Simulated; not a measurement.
# WS2 sheet: relaxing the atoms and single point, part 2 of 2

Aim: for WS2 sheet, 3 runs in a chain (relaxing the atoms and single point).

DFT PBEsol, scalar-relativistic, plane waves, PAW, and further levels as typed in the inputs. Earlier steps stand in the parts before.

### 4 Single point: PBEsol with spin-orbit coupling

It takes the final geometry of step 2.

Input file input.yaml:

```yaml
crystal:
  lattice:
    - [3.153, 0.0, 0.0]
    - [-1.5765, 2.7305780981, 0.0]
    - [0.0, 0.0, 18.0]
  atoms:
    - { symbol: W, position: [0.0, 0.0, 0.5] }
    - { symbol: S, position: [0.3333333333, 0.6666666667, 0.5868977093] }
    - { symbol: S, position: [0.3333333333, 0.6666666667, 0.4131022907] }
scf:
  occupations: { method: gaussian, width: 0.03 }
output:
  eigenstates:
    kpoints:
      - [0.0, 0.0, 0.0]
      - [0.02, 0.02, 0.0]
      - [0.04, 0.04, 0.0]
      - [0.06, 0.06, 0.0]
      - [0.08, 0.08, 0.0]
      - [0.1, 0.1, 0.0]
      - [0.12, 0.12, 0.0]
      - [0.14, 0.14, 0.0]
      - [0.16, 0.16, 0.0]
      - [0.18, 0.18, 0.0]
      - [0.2, 0.2, 0.0]
      - [0.22, 0.22, 0.0]
      - [0.24, 0.24, 0.0]
      - [0.26, 0.26, 0.0]
      - [0.28, 0.28, 0.0]
      - [0.3, 0.3, 0.0]
      - [0.32, 0.32, 0.0]
      - [0.34, 0.34, 0.0]
      - [0.36, 0.36, 0.0]
      - [0.38, 0.38, 0.0]
      - [0.4, 0.4, 0.0]
      - [0.42, 0.42, 0.0]
      - [0.44, 0.44, 0.0]
      - [0.46, 0.46, 0.0]
      - [0.48, 0.48, 0.0]
      - [0.5, 0.5, 0.0]
      - [0.323333, 0.323333, 0.0]
      - [0.325333, 0.325333, 0.0]
      - [0.327333, 0.327333, 0.0]
      - [0.329333, 0.329333, 0.0]
      - [0.331333, 0.331333, 0.0]
      - [0.333333, 0.333333, 0.0]
      - [0.335333, 0.335333, 0.0]
      - [0.337333, 0.337333, 0.0]
      - [0.339333, 0.339333, 0.0]
      - [0.341333, 0.341333, 0.0]
      - [0.343333, 0.343333, 0.0]
      - [0.336833, 0.329833, 0.0]
      - [0.340333, 0.326333, 0.0]
      - [0.343833, 0.322833, 0.0]
      - [0.347333, 0.319333, 0.0]
      - [0.350833, 0.315833, 0.0]
      - [0.01, 0.01, 0.0]
      - [0.03, 0.03, 0.0]
      - [0.05, 0.05, 0.0]
      - [0.01, 0.0, 0.0]
      - [0.02, 0.0, 0.0]
      - [0.03, 0.0, 0.0]
      - [0.04, 0.0, 0.0]
      - [0.05, 0.0, 0.0]
      - [0.06, 0.0, 0.0]
      - [0.07, 0.0, 0.0]
hamiltonian:
  xc: pbesol
kpoints:
  mp_grid: { grid: [12, 12, 1] }
magnetization:
  noncollinear: true
  spin_orbit: true
```

Run with:

```
dft run input.yaml --threads 4 --pin off --max-ram 12288MiB --backend cpu --events-out ev --progress --plain --runs-dir out
```

Output:

```text
Warning: RAYON_NUM_THREADS=4 ignored (pool sized by the plan → 4); use --threads N
Engine: dft, x86_64-unknown-linux-gnu
Pseudopotentials: kind: paw_fr
Pseudopotential: W, paw_fr, valence charge 14, recommended cutoff 420 eV (normal), W.paw#standard-fr
Pseudopotential: S, paw_fr, valence charge 6, recommended cutoff 420 eV (normal), S.paw#standard-fr
Functional definition: PBEsol
  exchange = pbesol_x
  correlation = pbesol_c
non-collinear run that drives no moment, with spin-orbit: no starting moment large enough to seed its density (crystal.atoms[].spin), no starting occupations that ask for one, no magnetisation constraint and no magnetic field, so the semilocal B_xc is pinned to zero
Crystal: 3 atoms, lattice volume = 154.971 Å³
Basis set: ecut = 420 eV, 2989 PW (Γ)
Bands: 34, of which v1, the nominal top of the filled ones, is band 26 counted from 1 (25 counted from 0)
Symmetry: 12 space group operations + 12 with time reversal
Magnetic group: BNS 187.210 (UNI 1440), of the structure as read, at distance tolerance 5.4e-5 Å
k-points: 19 of 144 (time reversal used)
Projection manifold: j_resolved (fully-relativistic pseudo-atomic orbitals)
Non-local potential: W, projectors of the file, l = 0: 3, l = 1: 4, l = 2: 4, l = 3: 2
Non-local potential: S, projectors of the file, l = 0: 2, l = 1: 4, l = 2: 4
PAW form: soft (Blöchl's): semilocal exchange-correlation on the pseudo side does not see the compensation charge
PAW frozen core: W, regenerated for the run's functional, and the local potential with it (the file was generated under x = pbe(κ = 0.804, μ = 0.2195149727645171), c = pbe(β = 0.06672455060314922))
PAW frozen core: S, regenerated for the run's functional, and the local potential with it (the file was generated under x = pbe(κ = 0.804, μ = 0.2195149727645171), c = pbe(β = 0.06672455060314922))
PAW one-centre angular grid: W, 590 points (default); XC on 64 Gauss nodes
PAW one-centre angular grid: S, 110 points (default); XC on 64 Gauss nodes
Initial density: superposition of atomic densities (neutral atoms: chi_scale 0, normalization atom)
Initial wavefunctions: pseudopotential atomic-orbital guess
Functional: x = pbesol(κ = 0.804, μ = 0.12345679012345678), c = pbesol(β = 0.046)
SCF iter   1: F=—  HF=-12053.588404 eV  |F-HF|=—  |Δ(HF+E_count)|=         —  Δρ=2.64e-2  dr2=1.24e0  dr2_m=0.00e0 (ungated)  ethr=3.10e-3  |M|=0.00e0 ∫|m|=0.00e0 μB  |m|>n=0.0e0 m-floor=0.0e0 τ_xc=0.0e0  β_m=0.30  ⟨swp⟩=13.4  Hψ=4557  notcnv=0
preconditioner: auto → none  [insulator: Δε(μ)=1.643 eV  Ē_g=9.131 eV  σ=0.030 eV  W_gap=1.00  n_scr=10 (ndim 8)  ℏωp=12.7 eV  f_vac=0.620  D(μ)=0.00/eV (n_scr^D=0)  ε∞_Penn≈2.9]
SCF iter   2: F=—  HF=-12053.233745 eV  |F-HF|=—  |Δ(HF+E_count)|=   3.55e-1  Δρ=1.49e-2  dr2=2.44e-1  dr2_m=0.00e0 (ungated)  ethr=3.10e-3  |M|=0.00e0 ∫|m|=0.00e0 μB  |m|>n=0.0e0 m-floor=0.0e0 τ_xc=0.0e0  β_m=0.41  ⟨swp⟩=2.0  Hψ=1152  notcnv=0  defer=42
SCF iter   3: F=—  HF=-12053.175333 eV  |F-HF|=—  |Δ(HF+E_count)|=   5.84e-2  Δρ=5.70e-3  dr2=2.40e-2  dr2_m=0.00e0 (ungated)  ethr=9.39e-4  |M|=0.00e0 ∫|m|=0.00e0 μB  |m|>n=0.0e0 m-floor=0.0e0 τ_xc=0.0e0  β_m=0.60  ⟨swp⟩=2.2  Hψ=1053  notcnv=0  defer=42
SCF iter   4: F=—  HF=-12053.182263 eV  |F-HF|=—  |Δ(HF+E_count)|=   6.93e-3  Δρ=3.45e-3  dr2=6.24e-2  dr2_m=0.00e0 (ungated)  ethr=9.24e-5  |M|=0.00e0 ∫|m|=0.00e0 μB  |m|>n=0.0e0 m-floor=0.0e0 τ_xc=0.0e0  β_m=0.60  ⟨swp⟩=4.2  Hψ=1382  notcnv=0  defer=42
SCF iter   5: F=—  HF=-12053.172331 eV  |F-HF|=—  |Δ(HF+E_count)|=   9.93e-3  Δρ=3.72e-4  dr2=5.69e-4  dr2_m=0.00e0 (ungated)  ethr=9.24e-5  |M|=0.00e0 ∫|m|=0.00e0 μB  |m|>n=0.0e0 m-floor=0.0e0 τ_xc=0.0e0  β_m=0.60  ⟨swp⟩=3.1  Hψ=1117  notcnv=0  defer=42
SCF iter   6: F=—  HF=-12053.172229 eV  |F-HF|=—  |Δ(HF+E_count)|=   1.02e-4  Δρ=9.77e-5  dr2=8.58e-6  dr2_m=0.00e0 (ungated)  ethr=2.19e-6  |M|=0.00e0 ∫|m|=0.00e0 μB  |m|>n=0.0e0 m-floor=0.0e0 τ_xc=0.0e0  β_m=0.64  ⟨swp⟩=2.6  Hψ=1300  notcnv=0  defer=42
SCF iter   7: F=—  HF=-12053.172114 eV  |F-HF|=—  |Δ(HF+E_count)|=   1.14e-4  Δρ=2.32e-5  dr2=6.02e-7  dr2_m=0.00e0 (ungated)  ethr=3.30e-8  |M|=0.00e0 ∫|m|=0.00e0 μB  |m|>n=0.0e0 m-floor=0.0e0 τ_xc=0.0e0  β_m=0.72  ⟨swp⟩=2.7  Hψ=1217  notcnv=0  defer=42
SCF iter   8: F=-12053.172114 eV  HF=-12053.172114 eV  |F-HF|=9.90e-10  |Δ(HF+E_count)|=   8.49e-8  Δρ=2.12e-6  dr2=4.97e-9  dr2_m=0.00e0 (ungated)  ethr=3.85e-10  |M|=0.00e0 ∫|m|=0.00e0 μB  |m|>n=0.0e0 m-floor=0.0e0 τ_xc=0.0e0  ⟨swp⟩=12.3  Hψ=2520  notcnv=0
SCF 1 converged in 8 iterations: F = -12053.172114 eV  dr2 = 4.97e-9
NSCF: frozen V_eff on 52 k-points
SCF converged after 8 iterations
Magnetization: |M| = 0.0000 μB,  M = (+0.0000, +0.0000, +0.0000) μB
Absolute magnetization: 0.0000 μB (∫|m|)
  site 0: m = (+0.0000, +0.0000, +0.0000) μB, |m| = 0.0000 μB  (R = 0.99 Å)
  site 1: m = (+0.0000, +0.0000, +0.0000) μB, |m| = 0.0000 μB  (R = 0.99 Å)
  site 2: m = (+0.0000, +0.0000, +0.0000) μB, |m| = 0.0000 μB  (R = 0.99 Å)
Free energy (F): -12053.172114 eV
Harris-Foulkes:  -12053.172114 eV  (|F-HF|=9.90e-10)
Internal energy: -12053.172114 eV  (E = F + TS)
E sigma→0 (E₀):  -12053.172114 eV
Fermi energy:    1.038377 eV
--- Per-component energies (eV) ---
  E_band       = -476.951700
  E_kinetic    = 666.697441
  E_local      = -13777.334571  (includes V_loc(G=0)·N_el)
  E_nonlocal   = 55.423524
  E_hartree    = 6564.515406
  E_xc         = -458.294197
  E_vxc        = -414.704638  (∫ρ·V_xc dr)
  E_paw        = -9624.675721  (= ΣΔE_a)
  E_vpaw       = -136.068991  (= ΣTr[D̂ρ^β])
  E_aug_tail   = -0.000068  (compensation charges beyond the density's cutoff)
  E_ewald      = 4520.145354
  E_core_change = 0.350719  (= ΣΔE_core)
  E_smearing   = -0.000000  (= −TS)
  E_closure    = 0.000000  (closes the sum)
  Σ components = -12053.172114   (vs F -12053.172114, Δ=0.00e0)
--- Band table (eV; the first three rows and the last of 19) ---
  k-point 0: bands = ["-73.6920", "-73.6920", "-45.1244", "-45.1244", "-35.3929", "-35.3929", "-35.2177", "-35.2177", "-14.8717", "-14.8717", "-13.1692", "-13.1692", "-6.4695", "-6.4695", "-3.0180", "-3.0180", "-2.7472", "-2.7472", "-2.1561", "-2.1561", "-1.7035", "-1.7035", "-1.4791", "-1.4791", "-0.0654", "-0.0654", "2.8926", "2.8926", "2.9511", "2.9511", "3.2318", "3.2318", "3.2402", "3.2402"]
  k-point 1: bands = ["-73.6907", "-73.6907", "-45.1292", "-45.1292", "-35.3957", "-35.3957", "-35.2379", "-35.2379", "-14.7521", "-14.7521", "-13.1254", "-13.1254", "-6.3284", "-6.3284", "-3.2240", "-3.2240", "-2.7370", "-2.7370", "-2.5536", "-2.5536", "-1.7878", "-1.7878", "-1.3821", "-1.3821", "-0.1216", "-0.1216", "2.7386", "2.7386", "2.9150", "2.9150", "3.0775", "3.0775", "3.2828", "3.2828"]
  k-point 2: bands = ["-73.6871", "-73.6871", "-45.1422", "-45.1422", "-35.4087", "-35.4087", "-35.2872", "-35.2872", "-14.4112", "-14.4112", "-13.0010", "-13.0010", "-5.9506", "-5.9506", "-3.8964", "-3.8964", "-3.2296", "-3.2296", "-2.4439", "-2.4439", "-2.1970", "-2.1970", "-1.3872", "-1.3872", "-0.3819", "-0.3819", "2.3492", "2.3492", "2.8269", "2.8269", "2.9267", "2.9267", "3.7457", "3.7457"]
  k-point 18: bands = ["-73.6699", "-73.6699", "-45.2098", "-45.1995", "-35.5800", "-35.5257", "-35.4404", "-35.4222", "-12.4102", "-12.2227", "-12.2065", "-12.1815", "-5.9368", "-5.8855", "-5.4694", "-5.4307", "-4.8025", "-4.4509", "-3.9818", "-3.8646", "-3.2923", "-3.2432", "-2.4198", "-2.3501", "-0.2052", "0.2154", "1.8614", "1.8949", "3.3036", "3.3429", "4.0059", "4.4225", "5.6188", "5.8974"]
```

Run time: 12 s. Hardware: 4 threads of Intel Xeon 6975P-C (Granite Rapids), shared host; peak memory 0.87 GiB.

### 5 The runs side by side

This closing draws on all 2 parts.

```
step                            level  energy above the lowest (eV)  gap on the mesh (eV)   time
   2                           PBEsol                         0.000                   n/a  1.9 s
   3                           PBEsol                         0.000                  1.90  1.9 s
   4  PBEsol with spin-orbit coupling                           n/a                  1.65   12 s
```

Energies compare only among runs of one formula, size, charge, level and basis; each such set counts from its lowest member.

**Reading.** The rows set the runs side by side; convergence of the settings was not tested in this session.

These are semilocal Kohn-Sham gaps, which aren't the measured quantity. Such gaps usually fall short of the measured ones.
